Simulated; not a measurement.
InTe as a GaSe-type monolayer: a single-point calculation (HSE06). The cell was relaxed with r2SCAN and then strained (in-plane biaxial -1.5 %), with the atoms relaxed again with r2SCAN; k points keep the names of the unstrained zone.

```yaml
crystal:
  lattice:
    - [4.2726927205, 0.0, 0.0]
    - [-2.1363463602, 3.7002604385, 0.0]
    - [0.0, 0.0, 34.1356159984]
  atoms:
    - { symbol: In, position: [0.3333333333, 0.6666666667, 0.3630701645] }
    - { symbol: In, position: [0.3333333333, 0.6666666667, 0.2814179854] }
    - { symbol: Te, position: [0.6666666667, 0.3333333333, 0.404263651] }
    - { symbol: Te, position: [0.6666666667, 0.3333333333, 0.2402244989] }
  periodic: [true, true, false]
kpoints:
  mp_grid: { grid: [6, 6, 1] }
  band_path:
    path:
      - [0.0, 0.0, 0.0]
      - [0.5, 0.0, 0.0]
      - [0.3333333333, 0.3333333333, 0.0]
      - [-0.072917, 0.145833, 0.0]
      - [0.0, 0.5, 0.0]
    npoints: 1
hamiltonian:
  xc: hse06
scf:
  occupations: { method: fixed }
  n_extra_bands: 5
output:
  forces: true
  stress: true
  eigenvalues: true
```

Run as `dft run input.yaml --threads 4 --pin off --max-ram 5529MiB --backend cpu --events-out ev --progress --plain --runs-dir out`. It ended after 7.7 min on 4 threads of Arm Neoverse V1 (shared host); peak host memory 4 GiB.

This run was cut off by the job's limit, with no fault in the log:
```
scf.n_extra_bands = 5 over 29 filled bands (N_el = 58.0): the run solves 34 bands
Functional definition: HSE06
Crystal: 4 atoms, lattice volume = 539.687 Å³
Basis set: ecut = 420 eV, 10501 PW (Γ)
Bands: 34, of which v1, the nominal top of the filled ones, is band 29 counted from 1 (28 counted from 0)
Symmetry: 12 space group operations
Space group: P-6m2 (ITA 187)
k-points: 7 of 36 (time reversal used)
Exchange kernel: α = 0.2500, screened, ω = 0.2079 Å⁻¹, Wigner–Seitz truncation, v(0) = 1046.8777 eV·Å³, q-mesh 6×6×1
preconditioner: auto → none  [ℏωp=9.9 eV]
[warm-up without exact exchange]
SCF iter   1: HF=-25156.912974 eV  Δρ=1.01e-3  dr2=8.47e-3
SCF iter   2: HF=-25156.916702 eV  Δρ=4.20e-4  dr2=3.38e-3
SCF iter   3: HF=-25156.917074 eV  Δρ=3.10e-4  dr2=3.50e-3
SCF iter   4: HF=-25156.916723 eV  Δρ=1.17e-4  dr2=1.09e-4
SCF 1 stopped early in 4 iterations: F = -25156.916820 eV  dr2 = 1.09e-4
[exact exchange on]
SCF iter   1: HF=-25173.887663 eV  Δρ=2.44e-3  dr2=3.58e-2
SCF iter   2: HF=-25173.885904 eV  Δρ=1.06e-3  dr2=3.39e-2
SCF iter   3: HF=-25173.880966 eV  Δρ=6.84e-4  dr2=6.86e-3
SCF iter   4: HF=-25173.892914 eV  Δρ=6.26e-4  dr2=2.41e-3
SCF iter   5: HF=-25173.892532 eV  Δρ=2.39e-4  dr2=2.74e-4
SCF iter   6: HF=-25173.892825 eV  Δρ=7.72e-5  dr2=7.01e-5
SCF iter   7: HF=-25173.892814 eV  Δρ=1.74e-5  dr2=5.08e-6
SCF 2 stopped early in 7 iterations: F = -25173.892811 eV  dr2 = 5.08e-6
hybrid outer 1: dexx = +1.442e-2 eV, tail = 1.14e-4 eV
SCF iter   1: HF=-25173.892720 eV  Δρ=2.22e-5  dr2=7.99e-6
SCF iter   2: HF=-25173.892720 eV  Δρ=9.25e-6  dr2=5.73e-7
SCF iter   3: HF=-25173.892721 eV  Δρ=7.50e-6  dr2=3.20e-7
SCF iter   4: HF=-25173.892720 eV  Δρ=4.43e-6  dr2=1.10e-7
SCF iter   5: HF=-25173.892720 eV  Δρ=1.12e-6  dr2=1.10e-8
SCF iter   6: HF=-25173.892720 eV  Δρ=4.52e-7  dr2=3.38e-9
SCF iter   7: HF=-25173.892720 eV  Δρ=6.47e-7  dr2=6.39e-9
SCF iter   8: HF=-25173.892720 eV  Δρ=3.87e-7  dr2=3.60e-9
SCF iter   9: HF=-25173.892720 eV  Δρ=9.13e-8  dr2=6.54e-11
SCF 3 converged in 9 iterations: F = -25173.892720 eV  dr2 = 6.54e-11
hybrid outer 2: dexx = +8.932e-7 eV, tail = 1.39e-8 eV, Δε = 3.04e-3 eV, ΔF = 1.22e-2 eV/Å
SCF iter   1: HF=-25173.892721 eV  Δρ=3.28e-7  dr2=4.54e-10
SCF iter   2: HF=-25173.892721 eV  Δρ=1.71e-7  dr2=1.59e-10
SCF 4 converged in 2 iterations: F = -25173.892721 eV  dr2 = 1.59e-10
hybrid outer 3: dexx = +3.212e-10 eV, tail = 3.37e-10 eV, Δε = 2.91e-5 eV, ΔF = 2.50e-5 eV/Å
NSCF: frozen V_eff on 5 k-points
```

**Question.** Where did the run stand, and what was left?

**Answer.** The exchange loop had converged; the run was solving the extra k points under the exchange operator.

These are computed values for a spin-unpolarised cell that may be hypothetical; none is a measurement.

Spin-orbit coupling is left out, which matters wherever the heavy atoms make up the band edges.
